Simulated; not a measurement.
**Equation of state of YbS**

```yaml
crystal:
  lattice:
    - [0.00000, 2.79035, 2.79035]
    - [2.79035, 0.00000, 2.79035]
    - [2.79035, 2.79035, 0.00000]
  atoms:
    - { symbol: Yb, position: [0.00000, 0.00000, 0.00000] }
    - { symbol: S, position: [0.50000, 0.50000, 0.50000] }
```

Conventional cell: a = 5.581 Å, b = 5.581 Å, c = 5.581 Å, α = 90.00°, β = 90.00°, γ = 90.00°. Yb (atom 1) has 6 S at 2.79 Å as nearest neighbours. S (atom 2) has 6 Yb at 2.79 Å as nearest neighbours.

The structure comes from a relaxation in the same program, started in the rocksalt type, and has space group Fm-3m. Whether it is a known phase or the ground state wasn't checked.

Semilocal functionals without a Hubbard term describe localised f shells poorly; where the shell is localised, the real material differs.

Spin–orbit coupling is left out, though it moves levels of the heavy atoms by tenths of an eV or more.

Levels of theory: DFT, PBE, all-electron LAPW, scalar-relativistic; DFT, PBE, PAW with the program's default frozen-core files, scalar-relativistic.

For LAPW: a Γ-centred 13×13×13 k mesh, Fermi–Dirac smearing of 0.08 eV, basis error target 1 meV/atom, no spin polarisation. PAW takes a cutoff of 420 eV at this cell. The runs share mesh, smearing and spin set-up. Plane-wave (PAW) pressures include the program's estimate of the Pulay term.

The cell above is scaled evenly, with fractional coordinates and shape held.

Problem. Estimate the equilibrium volume and bulk modulus that full-potential LAPW gives for this fixed shape.

Solution. V0 = 21.75 Å³/atom, B0 = 62 GPa, B0′ = 4.4, from a third-order Birch–Murnaghan fit to these pressures:
```csv
V/V(cell),V (Å³/atom),"P, LAPW (GPa)","P, PAW (GPa)","free energy over the lowest listed, PAW (meV/atom)"
0.9500,20.640,3.61,3.59,11.7
0.9750,21.183,1.72,1.69,2.9
1.0000,21.726,0.06,0.03,0.0
1.0250,22.269,-1.39,-1.41,2.4
1.0500,22.812,-2.66,-2.68,9.4
```

PAW's V0 lies -0.04 % from the all-electron value and its B0 0.1 %. Symmetry fixes shape and coordinates here, so this is the relaxed modulus.

Time and hardware: 10 timed runs behind this (inputs of 2 atoms) took 6.8 to 60 s of wall time each (median 27 s), on one thread of Arm Neoverse V1. Launch command: `dft run input.yaml --threads 1 --pin off --max-ram 2048MiB --backend cpu --events-out ev --progress --plain --runs-dir out`. The hosts were shared, so the times are rough. The program was a development build.
